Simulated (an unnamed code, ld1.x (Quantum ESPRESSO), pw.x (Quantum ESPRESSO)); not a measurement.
From atom to crystal: TM potential for W

```json
{
  "Element": "tungsten",
  "Generator": "ld1.x (Quantum ESPRESSO) 7.5",
  "Type": "norm-conserving Troullier–Martins (Kleinman–Bylander form)",
  "Functional": "PBEsol",
  "Relativity": "scalar-relativistic",
  "Frozen core": "[Xe] 4f14",
  "Valence charge": "6",
  "Reference configuration": "5d4 6s2 6p0",
  "Partial waves": "6p (bound, empty): rc 3.05 bohr; 5d (bound): rc 1.75 bohr; 6s (bound): rc 2.25 bohr",
  "Local potential": "the s channel",
  "Core correction": "a·sin(br)/r model core inside 1.45 bohr"
}
```

Atomic tests: cutoffs needed: 30 Ry and 35 Ry (the cutoffs (Ry, on a coarse ladder) from which the occupation-weighted sum of valence levels, in a spherical-Bessel basis at the reference potential, stays within 10 and 1 mRy of its value at 400 Ry); ghost test: no extra level below or beside the all-electron valence levels (p, d, s, f tested) (spherical-Bessel basis up to 400 Ry, 20 bohr box); largest excitation error: -203 meV (all-electron minus pseudo) for 5d3 6s0 6p0, out of 7 test configurations.

Crystal test: bcc W in pw.x 7.5, no spin, 15³ k-points, Fermi–Dirac smearing 0.01 Ry, cutoffs 50/200 Ry. The reference is all-electron LAPW (unnamed code) with the same functional, mesh and smearing; V0 and B0 come from Birch–Murnaghan fits to the pressures at five volumes. Errors are pseudo minus all-electron; Δ is the rms difference of the E(V) curves that follow from these fits, minima aligned, over ±6 % about the mean V0. Mesh and smearing are coarse, so the numbers serve the comparison and aren't converged zero-temperature values; the lattice is a test structure that the element need not adopt.

```
V (Å³/atom)  P all-electron (GPa)  P pseudo (GPa)
     14.903                 18.56           26.01
     15.295                  8.81           15.49
     15.687                  0.22            6.24
     16.079                 -7.35           -1.91
     16.471                -14.00           -9.06
```

All-electron: a0 = 3.155 Å (V0 = 15.70 Å³/atom), B0 = 321.1 GPa.

Pseudopotential: mean pressure error (GPa): +6.11; a0 (Å): 3.174; a0 error (%): +0.60; B0 error (%): -0.1; Δ (meV/atom): 20.2. The largest radius (3.05 bohr) exceeds half the bond length (2.58 bohr), so the spheres overlap, which is one possible source of error among others. This is a poor potential for the solid.

Problem. At the middle volume, how do free energy and pressure move when the wave cutoff is lowered (ecutrho kept at four times it)?

Solution.

```csv
cutoff (Ry),shift of F (meV/atom),shift of P (GPa)
22,+971.9,-42.42
30,+47.9,-3.84
40,+3.5,+0.11
```

The run at the middle volume (120 k-points, 7 iterations) took about 6 s on one core of a shared host (Neoverse-V2, 32 threads, 247 GiB, load 18).
